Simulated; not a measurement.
LaP in the zincblende structure, relaxed with r2SCAN, was run in a PAW code under altered settings. All numbers are computed, without spin polarisation but where a row says otherwise.

```yaml
crystal:
  lattice:
    - [0.00000, 3.31641, 3.31641]
    - [3.31641, 0.00000, 3.31641]
    - [3.31641, 3.31641, 0.00000]
  atoms:
    - { symbol: La, position: [0.00000, 0.00000, 0.00000] }
    - { symbol: P, position: [0.25000, 0.25000, 0.25000] }
```

The base run's other keys:
```yaml
kpoints:
  mp_grid: { grid: [4, 4, 4] }
hamiltonian:
  xc: hse06
scf:
  occupations: { method: fixed }
  n_extra_bands: 4
```

It takes 14 iterations with 1411 plane waves at 420 eV and 8 k points, and leaves a mean stress of -0.31 GPa. The gap over this mesh is 2.107 eV.

Outcomes, with energy and stress as changes against the base:

| setting | outcome | ΔF (meV/atom) | Δ mean stress (GPa) | gap on the mesh (eV) | iterations |
| --- | --- | --- | --- | --- | --- |
| PBE hybrid, exx coeff 0.5, omega 0.3 1/Å | converged | – | +0.1 | 2.433 | 16 |
| PBE hybrid, exx coeff 0.2, omega 0.3 1/Å | converged | – | 0.0 | 1.851 | 14 |
| scf.exx.max_outer_iter: 1 | refused | – | – | – | – |
| PBE hybrid, exx coeff 0.4, omega 0.5 1/Å | converged | – | +0.1 | 1.874 | 14 |
| basis.ecutwfc: 750 | converged | -0.7 | 0.0 | 2.108 | 15 |
| scf.mixing.preconditioner: resta | converged | 0.0 | 0.0 | 2.108 | 16 |

A dash marks a value that wasn't obtained or can't be compared. Stress is positive in compression.

- PBE hybrid, exx coeff 0.5, omega 0.3 1/Å. That is 50 % exact exchange, screened with ω = 0.3 1/Å, against HSE06's 25 % screened at 0.208 1/Å. The mean stress moves by +0.1 GPa and the gap on the mesh by +0.325 eV (to 2.433). Totals of different functionals aren't comparable.
- PBE hybrid, exx coeff 0.2, omega 0.3 1/Å. That is 20 % exact exchange, screened with ω = 0.3 1/Å, against HSE06's 25 % screened at 0.208 1/Å. The mean stress moves by 0.0 GPa and the gap on the mesh by -0.257 eV (to 1.851). Totals of different functionals aren't comparable.
- scf.exx.max_outer_iter: 1. It is rejected at once. Error: invalid value for `scf.exx.max_outer_iter`: an exchange loop that starts behind the semilocal warm-up accepts no state before cycle 2, and this deck runs one: type 2 or more, or drop the key
- PBE hybrid, exx coeff 0.4, omega 0.5 1/Å. That is 40 % exact exchange, screened with ω = 0.5 1/Å, against HSE06's 25 % screened at 0.208 1/Å. The mean stress moves by +0.1 GPa and the gap on the mesh by -0.233 eV (to 1.874). Totals of different functionals aren't comparable.

Within 1 meV an atom, 0.1 GPa and 0.005 eV of the base stay: basis.ecutwfc: 750; scf.mixing.preconditioner: resta.

Spin-orbit coupling is left out.

The program warns that its thresholds are loose for a hybrid's stress.

The meshes of the hybrids are coarse, so their gaps aren't converged to the digits shown.

Time and hardware: 6 of the runs behind this (inputs of 2 atoms) needed 23 to 72 s of wall time each (median 28 s), on 4 threads (processor not recorded). Of these: HSE06 single point, 24 s. Launch command: `dft run input.yaml --threads 4 --pin off --max-ram 3686MiB --backend cpu --events-out ev --progress --plain --runs-dir out`. The program was a development build.
